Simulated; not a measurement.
PbI2 in the CdI2 structure, relaxed with r2SCAN+rVV10 in a plane-wave code. It is trigonal, P-3m1 (No. 164); conventional cell a = 4.564 Å, c = 7.048 Å, 42.38 Å³ an atom. Pb is surrounded by 6 I at 3.24 Å; I is surrounded by 3 Pb at 3.24 Å.

The axes x, y and z are those of this cell:
```
Pb I
1.0
     4.56408    0.00000    0.00000
    -2.28204    3.95261    0.00000
     0.00000    0.00000    7.04751
Pb I
1 2
Direct
  0.00000 0.00000 0.00000
  0.33333 0.66667 0.26671
  0.66667 0.33333 0.73329
```

Unstrained: With PBE the gap is 2.231 eV and direct, at A. The r2SCAN gap is direct at A: 2.626 eV. The HSE06 gap is direct at A: 2.934 eV. Meshes: PBE 6×6×4, r2SCAN 6×6×4, HSE06 6×6×4. Strains are changes of length per length, and xy shears are angles. After each strain the atoms were relaxed again with r2SCAN+rVV10 within the symmetry that the strain leaves, so tilts or polar shifts that break it weren't tested; points keep the names that they have in the unstrained zone. No spin polarisation and no zero-point or thermal motion.

**Question.** Estimate what xy shear, engineering strain (angle) +5.76 % does to the gap.

**Answer.** PBE: the gap goes from 2.231 to 2.180 eV (-0.051 eV). r2SCAN: the gap goes from 2.626 to 2.565 eV (-0.061 eV).

Spin-orbit coupling is left out; in compounds of Pb, Bi, Tl or Hg it can lower a gap by up to about 1 eV, split its edges or invert the bands.

Wall-clock times with 3 atoms in the input: PBE single point (2 runs), 4.7 to 6.8 s each on 2 to 4 threads; r2SCAN single point (2 runs), 10 to 13 s each on 2 to 4 threads; HSE06 single point, 7.6 min on 2 threads. They ran on Arm Neoverse N1 (where recorded). Each time covers all that its run computed. Some hosts were shared with other jobs. The program was a development build.
